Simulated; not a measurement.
# SnS2 — S-33 NMR of the central transition

Cell: a structure deposited in the COD, ions relaxed with PBE at fixed cell.

```xyz
3
Lattice="3.6050 0.0000 0.0000 -1.8025 3.1220 0.0000 0.0000 0.0000 5.4600" Properties=species:S:1:pos:R:3 pbc="T T T"
Sn    0.0000    0.0000    0.0000
S     1.8025    1.0407    3.9787
S     0.0000    2.0813    1.4813
```

Sites (sets of like atoms) are named by element and the number of their first atom in this list.

Computed with an electronic-structure code: DFT, PBEsol, plane waves and PAW, scalar-relativistic, 420 eV cutoff, Γ-centred 14×14×8 k-points, Fermi–Dirac smearing 0.02 eV.

S-33 has I = 3/2 and Q = -69.40 mb (Pyykkö 2018); at 9.4 T its Larmor frequency is ν₀ = 30.8 MHz. Only the quadrupole interaction is simulated: positions count from each site's isotropic chemical shift, and shift anisotropy, dipolar and J coupling are left out.

(1) What does the S-33 spectrum (static powder) show for each site?

## Answers

(1) 

```csv
site,first shell,C_Q (MHz),η,P_Q (MHz),δ_QIS (ppm),breadth (kHz)
S,3 Sn at 2.55 Å,5.69,0.00,5.69,-856,137
```

δ_QIS = −(ν_Q²/30ν₀²)[I(I+1) − 3/4](1 + η²/3) × 10⁶ ppm with ν_Q = 3|C_Q|/[2I(2I−1)]; it falls as 1/B₀² in ppm, and the breadth as 1/B₀ in kHz.

An axis of threefold or higher order runs through S, so V_zz lies along it and η is zero.

Without spin–orbit coupling (the program notes it for Sn) the gradients can shift by some per cent, and by up to a factor of two, as the program warns.

The run took 7 s of wall time (7 s of CPU time) and 0.55 GiB at its peak, on 1 thread of Intel Xeon 6975P-C (Granite Rapids) (x86_64; 16 cores open to the job, memory cap 3.0 GiB, no GPU), a shared host with a load of 0.6 a core.
